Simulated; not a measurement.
Method: DFT PBE, scalar-relativistic, plane waves, PAW. All cells share a 420 eV cutoff and Γ-centred k meshes spaced about 0.3 Å⁻¹ or finer (0.25 for metals, 2π included). No spin polarisation.

Structures of AlIn7, relaxed with PBE:

A. Space group P-6m2 (No. 187), hexagonal, a = 3.328 Å, c = 22.046 Å. Around Al lie 6 In at 3.11 Å and 6 Al at 3.33 Å; In on a site of symmetry 3m is surrounded by 3 Al at 3.11 Å and 9 In at 3.33–3.44 Å; In on a second site of symmetry 3m is surrounded by 12 In at 3.33–3.45 Å; In on a third site of symmetry 3m is surrounded by 12 In at 3.33–3.45 Å; 1 more site not described.

B. Space group P4/mmm (No. 123), tetragonal, a = 3.235 Å, c = 20.095 Å. Around Al lie 8 In at 3.15 Å and 4 Al at 3.23 Å; In on a site of symmetry 4mm has 4 In at 3.23 Å and 8 In at 3.47–3.49 Å; In on a site of symmetry 4/mmm has 4 In at 3.23 Å and 8 In at 3.47 Å; In on a second site of symmetry 4mm has 4 Al at 3.15 Å, 4 In at 3.23 Å and 4 In at 3.50 Å; 1 more site not described.

With PBE the energies per atom relative to A are: B −8 meV.

Question: What do the differences become with r2SCAN (500 eV) at these PBE geometries?

Answer: The order stays B < A.

```
cell   group  coarse PBE screen (meV/atom, to 10)  PBE, fine mesh (meV/atom)  r2SCAN at the PBE cell (meV/atom)  r2SCAN pressure (GPa)  gap PBE (eV)  gap r2SCAN (eV)
   A   P-6m2                                    0                          0                                  0                   -1.7          0.00             0.00
   B  P4/mmm                                    0                         -8                                -16                   -1.7          0.00             0.00
```

Energies count from A, gaps are read on the mesh, and pressure is positive in compression.

Even the lowest cell shown lies +0.05 eV/atom against the elements' standard structures at this level. For metals, differences of a few meV/atom aren't resolved. With atoms moved at random, A ended within 5 meV/atom of its own energy, in a cell of lower symmetry. Other cells relaxed within their symmetry can be saddle points.

Wall times with 8 atoms in the input, where recorded: r2SCAN single point (2 runs), 1.9 to 2.7 min each; PBE cell relaxation (2 runs), 7.1 to 7.5 min each. They ran on one thread of AMD EPYC (Zen 3). Launch command: `dft run input.yaml --threads 1 --pin off --max-ram 2560MiB --backend cpu --events-out ev --progress --plain --runs-dir out`. The times give a sense of scale, and aren't a controlled comparison. The hosts were shared, and the program was a development build.
